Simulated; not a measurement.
Level of theory: DFT PBE, scalar-relativistic, plane waves, PAW. All cells share a 420 eV cutoff and Γ-centred k meshes spaced at most about 0.3 Å⁻¹ (2π included). No spin polarisation in the final relaxations.

These are static total energies at zero pressure.

Two forms of AlIn3N4 were relaxed alike.

A.

Space group P-43m (No. 215). a = 4.878 Å, b = 4.878 Å, c = 4.878 Å, α = 90.00°, β = 90.00°, γ = 90.00°
```
atom  site  symmetry       x       y       z
  Al    1a      -43m  0.0000  0.0000  0.0000
  In    3c     -42.m  0.0000  0.5000  0.5000
   N    4e       .3m  0.2289  0.2289  0.7711
```

B.

Space group Pm-3m (No. 221). a = 4.588 Å, b = 4.588 Å, c = 4.588 Å, α = 90.00°, β = 90.00°, γ = 90.00°
```tsv
atom	site	symmetry	x	y	z
Al	1a	m-3m	0.0000	0.0000	0.0000
In	3c	4/mm.m	0.0000	0.5000	0.5000
N	3d	4/mm.m	0.5000	0.0000	0.0000
N	1b	m-3m	0.5000	0.5000	0.5000
```

Question: Which form is favoured at zero pressure, and by what margin per atom?

Answer: A is lower, by 0.34 eV/atom. A has Al and In ordered on zinc blende sites, space group P-43m (No. 215), 14.5 Å³/atom and a gap of 0.42 eV on its mesh; B has Al and In ordered on rock salt sites, space group Pm-3m (No. 221), 12.1 Å³/atom and a gap of 0.35 eV. Counting N atoms around Al and In (those within 1.25 times the shortest such distance or 1.15 times the sum of covalent radii; the shortest distance is added where it is long for a bond), A has Al 4, In 4 and B has Al 6 from 2.3 Å, In 6. The lower one is the more open, so pressure narrows the difference. Both come from invented guesses.

Kohn–Sham gaps at this level usually fall short of measured ones. Cells relaxed within their symmetry can be saddle points.

Two of the runs behind this (PBE cell relaxation; inputs of 8 atoms) took 13 s of wall time each, on one thread of AMD EPYC 9R45 (Zen 5). Launch command: `dft run input.yaml --threads 1 --pin off --max-ram 2560MiB --backend cpu --events-out ev --progress --plain --runs-dir out`. The hosts were shared with other jobs. The program was a development build.
